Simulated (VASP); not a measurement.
Wanted: the native input for a VASP 6.6.1 run.

```yaml
Task: relaxation of cell and atoms
Functional: LDA
Potentials_or_basis: VASP PAW LDA potentials, release 64 (Sc_sv)
Cutoff: 520 eV
k_mesh: 17 × 17 × 3
Occupations: methfessel-paxton, width 0.1 eV
Spin: no spin polarisation
Dipole_correction: no
Further_INCAR_settings: ALGO = Normal; EDIFF = 1e-07; IBRION = 2; EDIFFG = -0.01; NSW = 90; ISIF = 3
```

The structure of Sc (an interface model) lies in POSCAR:

```
Sc
1.0
    3.2219523100      0.0000000000      0.0000000000
   -1.6109761500      2.7902925800      0.0000000000
    0.0000000000      0.0000000000     30.0912610200
Sc
12
Direct
    0.0000000000      0.0000000000      0.0000000000
    0.3333330000      0.6666670000      0.0833333300
    0.0000000000      0.0000000000      0.1666666700
    0.3333330000      0.6666670000      0.2500000000
    0.6666670000      0.3333330000      0.3333333300
    0.0000000000      0.0000000000      0.4166666700
    0.6666670000      0.3333330000      0.5000000000
    0.0000000000      0.0000000000      0.5833333300
    0.3333330000      0.6666670000      0.6666666700
    0.6666670000      0.3333330000      0.7500000000
    0.3333330000      0.6666670000      0.8333333300
    0.6666670000      0.3333330000      0.9166666700
```

The cell was built by a generator and needn't be a form met in nature.

One way to write it, as run:

INCAR

```
SYSTEM = Sc
  ALGO = Normal
  EDIFF = 1E-7
  EDIFFG = -0.01
  ENCUT = 520
  GGA = CA
  IBRION = 2
  ISIF = 3
  ISMEAR = 1
  KPAR = 4
  LASPH = .True.
  LATTICE_CONSTRAINTS = .FALSE. .FALSE. .TRUE.
  LCHARG = .False.
  LREAL = .False.
  LWAVE = .False.
  NELM = 120
  NSW = 90
  PREC = Accurate
  SIGMA = 0.1
```

KPOINTS

```
k-points
0
Gamma
  17 17 3
  0 0 0
```

Potentials or basis: VASP PAW LDA potentials, release 64 (Sc_sv).

Run with:

```console
$ cat potpaw_LDA.64/Sc_sv/POTCAR > POTCAR
$ mpirun -np 4 vasp_std > vasp.out
```

It gave:

- Relaxed volume: 22.70 Å³/atom
- Relaxed cell: a = 3.222 Å, b = 3.222 Å, c = 30.295 Å, α = 90.00°, β = 90.00°, γ = 120.00°
- Space group after relaxing (to 0.05 Å): R-3m (No. 166)
- Energy gained by relaxing: 1.1 meV/atom
- Ionic steps: 7
- Pressure after relaxing: -0.7 GPa
- Largest force after relaxing: 0.009 eV/Å
- Band gap on the k mesh: none (metal or under the smearing width)

Wall time 52 min on 4 MPI ranks on Intel(R) Xeon(R) Platinum 8259CL CPU @ 2.50GHz (Skylake/Cascade Lake), on a shared host, peak memory 1.2 GiB a rank.
